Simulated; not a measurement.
The system is AlCl.

```
Al Cl
1.0
     0.00000    2.84863    2.84863
     2.84863    0.00000    2.84863
     2.84863    2.84863    0.00000
Al Cl
1 1
Cartesian
  2.8486 2.8486 2.8486
  0.0000 0.0000 0.0000
```

The cell was built by a generator and needn't be a form met in nature.

```yaml
Program: an electronic-structure code
Task: relaxation of cell and atoms
Functional: PBE
Dispersion: D3(BJ)
Potentials_or_basis: built-in PAW
Cutoff: "420 eV (not typed: the program's choice for these potentials)"
k_mesh: 8 × 8 × 8
Occupations: fermi-dirac, width 0.05 eV
Spin: no spin polarisation
```

At the start: volume 23.12 Å³/atom.

**Question.** Where does the relaxation end?

**Answer.** It ends after 6 steps and the volume is 29.88 Å³/atom (+29.3 %); space group Fm-3m (No. 225, to 0.05 Å).

The path:
| step | energy change (eV) | largest force (eV/Å) | volume (Å³) |
| --- | --- | --- | --- |
| 1 | 0.0000 | 0.0000 | 46.23 |
| 2 | -0.1893 | 0.0000 | 51.74 |
| 3 | -0.2781 | 0.0000 | 59.37 |
| 4 | -0.2787 | 0.0000 | 59.89 |
| 5 | -0.2788 | 0.0000 | 59.76 |
| 6 | -0.2806 | 0.0000 | 59.76 |

Final structure:
```
Al Cl
1.0
     0.00000    3.10304    3.10304
     3.10304    0.00000    3.10304
     3.10304    3.10304    0.00000
Al Cl
1 1
Cartesian
  3.1030 3.1030 3.1030
  0.0000 0.0000 0.0000
```

Caveat: the volume moved by over 15 %; the plane-wave basis is chosen anew once the cell has moved, so the energies of steps on either side of that aren't comparable.

Time and hardware: the PBE+D3(BJ) cell relaxation behind this (2 atoms in its input) took 4.6 s of wall time on 2 threads of Arm Neoverse V1, with a peak memory of 0.3 GiB. Command: `dft run input.yaml --threads 2 --pin off --max-ram 5632MiB --backend cpu --events-out ev --progress --plain --runs-dir out`. The host was shared with other jobs. The program was a development build.
